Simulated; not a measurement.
**Zone-centre phonons of Ga2SbN at 5 GPa: input and output**

Method: DFT PBE, scalar-relativistic, plane waves, PAW.

Launched with:
```bash
dft run input.yaml --threads 2 --pin off --max-ram 7168MiB --backend cpu --events-out ev --progress --plain --runs-dir out
```

Input (bare energies are in eV):
```yaml
crystal:
  lattice:
    - [3.139795721, 0.0, 0.0]
    - [-1.5698978605, 2.7191428571, 0.0]
    - [0.0, 0.0, 8.3856753717]
  atoms:
    - { symbol: Ga, position: [0.3333333333, 0.6666666667, 0.1379617654] }
    - { symbol: Ga, position: [0.6666666667, 0.3333333333, 0.4562595515] }
    - { symbol: Sb, position: [0.6666666667, 0.3333333333, 0.7798132011] }
    - { symbol: "N", position: [0.3333333333, 0.6666666667, 0.375965482] }
basis:
  ecutwfc: 420
kpoints:
  mp_grid: { grid: [18, 18, 6] }
hamiltonian:
  xc: pbe
scf:
  occupations: { method: fermi_dirac, width: 0.15 }
output:
  eigenvalues: true
phonons:
  method: dfpt
  eigenvectors: true
```

Results section of the output:
```
--- Phonons (Γ-DFPT): 8 representative perturbations + reference, on 524 of 1944 k-points (Σ response iterations 29) ---
  k mesh reduced under 2 symmetry operations, with k and −k counted as one. Each operation leaves every solved perturbation unchanged. A smaller set is not used because it would not reduce the number of displacements ...
  ASR residual: 7.946e-5 → 0.000e0 eV/Å²; symmetrization residual: 3.941e-5 eV/Å²
  ASR residual per site (eV/Å²): 6.51e-5 8.82e-6 5.45e-5 7.95e-5
  Γ frequencies (cm⁻¹): 0.00 0.00 0.00 38.86 38.86 78.14 78.14 134.11 250.92 485.58 553.94 553.94
  non-analytic LO–TO correction: not included (Born effective charges unavailable; polar crystals: no LO–TO splitting at Γ)
```

Time: 15 min on 2 threads of Arm Neoverse N1 (shared host), peak memory 3.8 GiB.

The cell was built by swapping an element in a database structure (itself possibly hypothetical) and relaxing; it need not be the stable form of this composition. In a metal, frequencies and elastic constants depend on the k mesh and the smearing, soft modes and shear constants most.